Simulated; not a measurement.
The cell was built from the rocksalt type and relaxed in the same program; it needn't be a known or the stable phase. The listed cell was then made from it by scaling, straining or moving an atom.

CrN: DFT, PBE, PAW with the program's default frozen-core files, scalar-relativistic. What sets it apart from a plain run of this crystal: volume scaled by 1.06.

```yaml
crystal:
  lattice:
    - [0.0, 2.1137728684, 2.1137728684]
    - [2.1137728684, 0.0, 2.1137728684]
    - [2.1137728684, 2.1137728684, 0.0]
  atoms:
    - { symbol: Cr, position: [0.0, 0.0, 0.0], spin: 3.0 }
    - { symbol: "N", position: [0.5, 0.5, 0.5] }
magnetization:
  spin_polarized: true
kpoints:
  mp_grid: { grid: [13, 13, 13] }
scf:
  occupations: { method: fermi_dirac, width: 0.08 }
hamiltonian:
  xc: pbe
  pseudopotentials: { kind: paw }
output:
  forces: true
  stress: true
  eigenvalues: true
  efg: { contact_densities: true }
```

Output (standing set-up lines are left out):

```
Crystal: 2 atoms, lattice volume = 18.889 Å³
Space group: Fm-3m (ITA 225), of the structure as read, at distance tolerance 2.7e-5 Å
Magnetic group: BNS 225.116 (UNI 1618), of the structure as read, at distance tolerance 2.7e-5 Å
SCF iter   1: F=—  HF=-3763.193218 eV  |F-HF|=—  |Δ(HF+E_count)|=         —  Δρ=9.51e-2 (↑9.51e-2 ↓5.28e-2)  dr2=3.78e0  dr2_m=2.40e-1  M=2.172 μB ∫|m|=2.217 μB  β_m=0.30  ethr=3.10e-3  ⟨swp⟩=3.5  Hψ=10446  notcnv=0
Mixer restart at iter 1: flushing history
preconditioner: auto → none  [metal: Δε(μ)=0.009 eV  Ē_g=11.455 eV  σ=0.080 eV  W_gap=0.03  n_scr=8 (ndim 8)  ℏωp=28.3 eV  f_vac=0.000  D(μ)=2.94/eV (n_scr^D=58)  sad-step TF]
SCF iter   2: F=—  HF=-3762.609261 eV  |F-HF|=—  |Δ(HF+E_count)|=   5.84e-1  Δρ=3.80e-2 (↑3.71e-2 ↓3.80e-2)  dr2=8.45e-1  dr2_m=6.53e-2  M=2.452 μB ∫|m|=2.515 μB  β_m=0.40  ethr=3.10e-3  ⟨swp⟩=2.4  Hψ=5518  notcnv=0  defer=15
SCF iter   3: F=—  HF=-3762.409947 eV  |F-HF|=—  |Δ(HF+E_count)|=   1.99e-1  Δρ=2.97e-2 (↑2.97e-2 ↓1.86e-2)  dr2=5.16e-2  dr2_m=7.04e-2  M=2.602 μB ∫|m|=2.689 μB  β_m=0.63  ethr=3.10e-3  ⟨swp⟩=2.2  Hψ=4451  notcnv=0  defer=27
SCF iter   4: F=—  HF=-3762.411197 eV  |F-HF|=—  |Δ(HF+E_count)|=   1.25e-3  Δρ=1.21e-2 (↑1.21e-2 ↓1.09e-2)  dr2=1.49e-2  dr2_m=1.92e-2  M=2.621 μB ∫|m|=2.703 μB  β_m=0.55  ethr=2.71e-4  ⟨swp⟩=2.4  Hψ=5202  notcnv=0  defer=29
SCF iter   5: F=—  HF=-3762.407540 eV  |F-HF|=—  |Δ(HF+E_count)|=   3.66e-3  Δρ=5.54e-3 (↑5.54e-3 ↓4.36e-3)  dr2=6.16e-4  dr2_m=4.04e-3  M=2.627 μB ∫|m|=2.710 μB  β_m=0.78  ethr=7.85e-5  ⟨swp⟩=2.7  Hψ=4509  notcnv=0  defer=31
SCF iter   6: F=—  HF=-3762.407296 eV  |F-HF|=—  |Δ(HF+E_count)|=   2.44e-4  Δρ=8.99e-4 (↑7.90e-4 ↓8.99e-4)  dr2=2.25e-4  dr2_m=3.61e-5  M=2.639 μB ∫|m|=2.717 μB  β_m=0.68  ethr=3.24e-6  ⟨swp⟩=2.0  Hψ=4226  notcnv=0  defer=31
SCF iter   7: F=—  HF=-3762.407231 eV  |F-HF|=—  |Δ(HF+E_count)|=   6.55e-5  Δρ=7.25e-4 (↑7.25e-4 ↓1.18e-4)  dr2=1.16e-4  dr2_m=1.81e-5  M=2.634 μB ∫|m|=2.712 μB  β_m=0.74  ethr=1.19e-6  ⟨swp⟩=2.0  Hψ=4140  notcnv=0  defer=31
SCF iter   8: F=—  HF=-3762.407250 eV  |F-HF|=—  |Δ(HF+E_count)|=   1.89e-5  Δρ=1.58e-4 (↑1.58e-4 ↓6.14e-5)  dr2=1.72e-6  dr2_m=2.02e-6  M=2.635 μB ∫|m|=2.712 μB  β_m=0.87  ethr=6.09e-7  ⟨swp⟩=2.1  Hψ=3331  notcnv=0  defer=31
SCF iter   9: F=—  HF=-3762.407231 eV  |F-HF|=—  |Δ(HF+E_count)|=   1.87e-5  Δρ=2.83e-5 (↑2.83e-5 ↓2.79e-5)  dr2=2.98e-7  dr2_m=6.76e-8  M=2.635 μB ∫|m|=2.712 μB  β_m=0.94  ethr=9.03e-9  ⟨swp⟩=2.5  Hψ=3832  notcnv=0  defer=31
SCF iter  10: F=—  HF=-3762.407231 eV  |F-HF|=—  |Δ(HF+E_count)|=   3.16e-8  Δρ=4.80e-6 (↑4.60e-6 ↓4.80e-6)  dr2=4.13e-10  dr2_m=3.57e-9  M=2.635 μB ∫|m|=2.712 μB  β_m=0.94  ethr=1.57e-9  ⟨swp⟩=1.7  Hψ=3051  notcnv=0  defer=31
SCF iter  11: F=-3762.407231 eV  HF=-3762.407231 eV  |F-HF|=1.50e-9  |Δ(HF+E_count)|=   1.65e-9  Δρ=1.73e-6 (↑1.12e-6 ↓1.73e-6)  dr2=1.68e-9  dr2_m=2.18e-11  M=2.635 μB ∫|m|=2.712 μB  ethr=2.17e-12  ⟨swp⟩=1.8  Hψ=7889  notcnv=0
SCF 1 converged in 11 iterations: F = -3762.407231 eV  dr2 = 1.68e-9
  greatest PAW one-centre occupation: 1.000 electrons in one spin orbital (limit 2), on the Cr atom at site 0 (counted from 0), in its partial waves of l = 0
SCF converged after 11 iterations
Magnetization: 2.6353 μB (10.8176 up, 8.1824 down)
Absolute magnetization: 2.7118 μB (∫|ρ↑−ρ↓|, with the PAW one-centre terms)
Spin contamination: 0.0319 ħ² per cell (⟨S²⟩ above its minimum at these occupations)
Per-site moments (μB) at R_I (Å): [(2.285936465684719, 0.8719313082149999), (-0.031361489965765474, 0.8719313082149999)]
Free energy (F): -3762.407231 eV
Harris-Foulkes:  -3762.407231 eV  (|F-HF|=1.50e-9)
Internal energy: -3762.365742 eV  (E = F + TS)
E sigma→0 (E₀):  -3762.386486 eV
Entropy (-TS):   -0.041489 eV (-20.745 meV/atom)
Fermi energy:    15.941657 eV
--- Per-component energies (eV) ---
  E_band       = -162.153933
  E_kinetic    = 470.254782
  E_local      = -1456.756522  (includes V_loc(G=0)·N_el)
  E_nonlocal   = 126.390741
  E_hartree    = 604.984159
  E_xc         = -198.551231
  E_vxc        = -252.944641  (∫ρ·V_xc dr)
  E_paw        = -1323.215389  (= ΣΔE_a)
  E_vpaw       = -259.065916  (= ΣTr[D̂ρ^β])
  E_aug_tail   = 0.000412  (compensation charges beyond the density's cutoff)
  E_ewald      = -1985.472695
  E_smearing   = -0.041489  (= −TS)
  E_closure    = -0.000000  (closes the sum)
  Σ components = -3762.407231   (vs F -3762.407231, Δ=0.00e0)
--- Forces (eV/Å), atoms counted from 1 ---
  atom   1  Cr    -0.00000000     0.00000000    -0.00000000
  atom   2  N      0.00000000     0.00000000    -0.00000000
  max |Σ_I F_I| component: 3.02e-30 eV/Å
--- Stress (GPa, compression-positive) ---
      -11.489006      -0.000000      -0.000000
       -0.000000     -11.489006       0.000000
       -0.000000      -0.000000     -11.489006
  P = ⅓ Tr σ = -11.4890 GPa (-114.890 kbar)
--- PAW observables at the nuclei: V_zz in 10²¹ V/m², potentials from the cell's mean, atoms counted from 1 ---
  atom   1  Cr V_zz =    +0.000000   η = 0.0000   by run symmetry: forbidden
            electrostatic potential = -2863.487310 V   contact ρ = 76318.983260 e/Å³   contact ρ_s (e/Å³): all electrons -1.769773, valence +3.185084
  atom   2  N  V_zz =    +0.000000   η = 0.0000   by run symmetry: forbidden
            electrostatic potential = -520.912422 V   contact ρ = 1414.763496 e/Å³   contact ρ_s (e/Å³): all electrons -0.164211, valence -0.196941
--- Band table (eV; the first three rows and the last of 168) ---
  k-point 0 ↑: bands = ["-57.2113", "-28.4665", "-28.4665", "-28.4665", "-1.0192", "13.6520", "13.6520", "13.6520", "14.5346", "14.5346", "14.5346", "14.8739", "14.8739", "21.0333", "30.6223"]
  k-point 1 ↑: bands = ["-57.2097", "-28.4785", "-28.4679", "-28.4679", "-0.9144", "13.1391", "13.4272", "13.4272", "14.0055", "14.0055", "14.6824", "15.7583", "15.7583", "21.3776", "30.2628"]
  k-point 2 ↑: bands = ["-57.2056", "-28.5116", "-28.4715", "-28.4715", "-0.6111", "12.0528", "12.6445", "12.6445", "14.0939", "14.0939", "14.8905", "16.8224", "16.8224", "22.1680", "29.3776"]
  k-point 83 ↓: bands = ["-54.4455", "-25.9372", "-25.9182", "-25.8649", "1.3097", "10.5171", "10.9303", "11.3101", "17.3133", "17.7235", "18.5893", "18.6285", "19.2437", "28.0378", "28.2845"]
```

The magnetic state is the one reached from the start moments; no search over orders was made, so it needn't be the ground state.

The run behind this (2 atoms in its input) took 7.2 s of wall time on one thread (processor not recorded). The program was a development build.
